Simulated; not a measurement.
# ThAs: the cost of one run

Computed, not measured: unnamed code, DFT, PBE, no spin polarisation, plane waves, PAW.

## (1) Geometry

It takes space group Fm-3m (No. 225, cubic). The conventional cell has a = 5.976 Å, b = 5.976 Å, c = 5.976 Å, α = 90.00°, β = 90.00°, γ = 90.00°. Th (site symmetry m-3m) has 6 As at 2.99 Å as nearest neighbours. As (site symmetry m-3m) is surrounded by 6 Th at 2.99 Å.

The coordinates stand in the input below.

The first density is read from a saved solution for the starting cell.

## (2) The relaxation

input.yaml

```yaml
crystal:
  lattice:
    - [0.0, 2.988145, 2.988145]
    - [2.988145, 0.0, 2.988145]
    - [2.988145, 2.988145, 0.0]
  atoms:
    - { symbol: Th, position: [0.5, 0.5, 0.5] }
    - { symbol: As, position: [0.0, 0.0, 0.0] }
  symmetry: { tolerance: 0.0003 }
kpoints:
  mp_grid: { grid: [10, 10, 10], shift: [0, 0, 0] }
magnetization:
  spin_polarized: false
scf:
  occupations: { method: fermi_dirac }
  lower_state_search: "off"
hamiltonian:
  pseudopotentials: { kind: paw }
  xc: pbe
basis:
  ecutwfc: 420
  fft_grid_basis: typed
relax:
  max_steps: 40
  cell: { p_target: 0.0 }
  f_tol: 0.03
output:
  forces: true
  stress: true
  eigenvalues: true
  bader: true
  populations: true
  elf: true
  write_potential: true
  volumetric_format: npy
  dos:
    e_range: [-12, 8]
    de: 0.05
    projected: { site_lists: { As: [As], Th: [Th] } }
  write_density: true
checkpoint:
  read: saved_state
```

Started as:

```console
dft run input.yaml --threads 2 --pin off --max-ram 2560MiB --backend cpu --events-out ev --progress --plain --runs-dir out
```

What time and memory should one allow on 2 threads of Arm Neoverse N1, shared host?

About 21 s, with a peak of 0.39 GiB.
